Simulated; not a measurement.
Thermal properties of TmB2 from its phonons

Level of theory: DFT PBE, scalar-relativistic, plane waves, PAW, and for the lanthanide a 4f-in-core norm-conserving potential. Settings: 690 eV plane-wave cutoff, Γ-centred 18×18×12 mesh, Fermi-Dirac smearing of 0.15 eV. No spin polarisation. Phonons by linear response, acoustic sum rule imposed.

The cell, relaxed at this level:
```yaml
crystal:
  lattice:
    - [3.25365, 0.00000, 0.00000]
    - [-1.62682, 2.81774, 0.00000]
    - [0.00000, 0.00000, 3.76710]
  atoms:
    - { symbol: Tm, position: [0.00000, 0.00000, 0.00000] }
    - { symbol: B, position: [0.33333, 0.66667, 0.50000] }
    - { symbol: B, position: [0.66667, 0.33333, 0.50000] }
```

The cell has the AlB2 type, in a space group that the Crystallography Open Database lists for this formula; it was reached from a generator's guess. In a metal, frequencies and elastic constants depend on the k mesh and the smearing, soft modes and shear constants most. The q mesh is coarse, so values between its points are rough.

Force constants from linear response on a 3×3×2 q mesh, interpolated to a fine mesh.

Task: What is the zero-point energy per atom?

Result: 74.2 meV.

Task: How large are the vibrational entropy and heat capacity at 300 K?

Result: S = 2.11 k_B and C_V = 2.16 k_B per atom, 72 % of the Dulong–Petit value.

Task: Tabulate them against temperature.

Result:
| T (K) | F_vib (meV/atom) | S (k_B/atom) | C_V (k_B/atom) |
| --- | --- | --- | --- |
| 100 | 72.7 | 0.53 | 0.82 |
| 200 | 64.6 | 1.35 | 1.62 |
| 300 | 49.6 | 2.11 | 2.16 |
| 400 | 28.4 | 2.78 | 2.46 |
| 500 | 1.9 | 3.35 | 2.63 |
| 600 | -29.1 | 3.84 | 2.74 |
| 700 | -64.1 | 4.27 | 2.80 |
| 800 | -102.5 | 4.65 | 2.85 |
| 900 | -144.0 | 4.98 | 2.88 |
| 1000 | -188.3 | 5.29 | 2.90 |

The lanthanide is trivalent by construction, without f bands, f moments or other valences.

Run time: the PBE phonon run behind this took 58 min on one thread of Arm Neoverse V1, with a peak memory of 1.8 GiB. The command was `dft run input.yaml --threads 1 --pin off --max-ram 2560MiB --backend cpu --events-out ev --progress --plain --runs-dir out`. The host was shared, so the time is rough. The program was a development build.
